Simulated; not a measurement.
# Notes on PaAs2

```
As Pa
1.0
     7.97564    0.16541   -0.22357
     0.08270    3.99862   -0.08302
    -0.22895   -0.17004    7.96790
As Pa
8 4
Direct
  0.99989 0.46708 0.32631
  0.47586 0.52978 0.35489
  0.25096 0.06268 0.65822
  0.73850 0.01775 0.69056
  0.00879 0.02327 0.00233
  0.49999 0.00908 0.00509
  0.24424 0.52642 0.01148
  0.75663 0.50550 0.99566
  0.02260 0.51831 0.74318
  0.49230 0.46064 0.72421
  0.24586 0.01117 0.27187
  0.79166 0.00647 0.27347
```

The numbers come from plane-wave PAW DFT: r2SCAN, no spin polarisation, 500 eV, 3×5×3 Γ-centred k points, fermi-dirac occupations (width 0.1 eV). Nothing was relaxed.

**Question.** Is there a gap?

**Answer.** It is a metal, with about 6.5 states/eV a cell as the mean within 0.25 eV of the Fermi level, mostly Pa f (62 %), As p (19 %) and Pa d (16 %).

**Question.** What do density and ELF say about some of the short contacts?

**Answer.** As–Pa at 2.54 Å: least valence density 0.64 e/Å³ and ELF 0.48 there. As–As at 2.68 Å: least valence density 0.38 e/Å³ and ELF 0.51 there. Both are smooth PAW fields, read partly inside the augmentation spheres.

**Question.** Where is the largest force?

**Answer.** The largest is on Pa12: 5.19 eV/Å, components (-5.09, -0.89, 0.46). It makes 140° with the line to a nearest neighbour, As1 at 2.54 Å, pointing away from it.

**Question.** What does the stress say?

**Answer.** The pressure is 11.3 GPa (compression positive), so with the atoms held at these fractions the cell would first expand; the forces are large, so a full relaxation may end otherwise. The principal stresses 2.3, 15.2, 16.4 GPa differ, so its shape would change too.

Origin: a known structure type with other elements, at an estimated volume, so it need not be a known compound. Caveats: the k mesh is coarse if the cell is a metal; atoms or cell far from equilibrium.

The run behind this (12 atoms in its input) needed 4.7 min of wall time on one thread (processor not recorded). The program was a development build.
